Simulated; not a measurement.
Theory: DFT PBE, scalar-relativistic, plane waves, PAW. All cells share a 420 eV cutoff and Γ-centred k meshes spaced about 0.3 Å⁻¹ or finer (0.25 for metals, 2π included). No spin polarisation.

Relaxed structures of InGaO, with energies over the first row. Coordination counts O atoms around Ga and In (those within 1.25 times the shortest such distance or 1.15 times the sum of covalent radii; a plus sign parts nearer from farther groups; the shortest distance is added where it is long for a bond).

```json
{"#": "1", "form": "P3m1", "sites": "In 1b; Ga 1c; O 1a", "V (Å³/atom)": "19.9", "coordination": "In 6 from 3.9 Å, Ga 3", "ΔE (meV/atom)": "0"}
{"#": "2", "form": "R3m", "sites": "In 3a; Ga 3a; O 3a", "V (Å³/atom)": "19.3", "coordination": "In 1+3 from 3.4 Å, Ga 3", "ΔE (meV/atom)": "12"}
```

A further structure, relaxed alike:

Space group P-3m1 (No. 164). a = 3.143 Å, b = 3.143 Å, c = 14.448 Å, α = 90.00°, β = 90.00°, γ = 120.00°
| atom | site | symmetry | x | y | z |
| --- | --- | --- | --- | --- | --- |
| In | 2d | 3m. | 0.3333 | 0.6667 | 0.6022 |
| Ga | 2c | 3m. | 0.0000 | 0.0000 | 0.0871 |
| O | 2d | 3m. | 0.3333 | 0.6667 | 0.1375 |

Question: Place it among the others.

Answer: It is the lowest, 129 meV/atom below row 1, with space group P-3m1 (No. 164) and 20.6 Å³/atom. Counting O atoms around Ga and In, this cell has In 3 from 4.2 Å, Ga 3 and row 1 has In 6 from 3.9 Å, Ga 3. Around In lie 6 In at 3.14 Å and 3 In at 3.47 Å; Ga has 3 O at 1.96 Å and 1 Ga at 2.52 Å; O is surrounded by 3 Ga at 1.96 Å.

For metals, differences of a few meV/atom aren't resolved. Weakly bound directions are ill-defined at this level, which has no dispersion term (P-3m1, P3m1, R3m), and this can change margins and order among such cells. A magnetic state wasn't ruled out in cells without spin, among them P3m1. Trial moments fell under 0.15 μB along the way in P-3m1; another start might hold them. The further cell has imaginary phonons (to 29i cm⁻¹ on its k mesh, which matters in a metal), so it may be a saddle point. Other cells relaxed within their symmetry can be saddle points. Some types were kept out of the candidates beforehand, so the set may lack a known form.

Wall times, where recorded: PBE single point (2 runs, 6 atoms), 28 to 29 s each on one thread; PBE cell relaxation (3 runs, 3 to 6 atoms), 4.8 to 7 min each on one thread; PBE phonon run, 25 min on 3 threads. They ran on Intel Xeon at 2.5 GHz (Skylake/Cascade Lake). Launch command of the longest: `dft run input.yaml --threads 3 --pin off --max-ram 7680MiB --backend cpu --events-out ev --progress --plain --runs-dir out`. The times give a sense of scale, and aren't a controlled comparison. The hosts were shared, and the program was a development build.
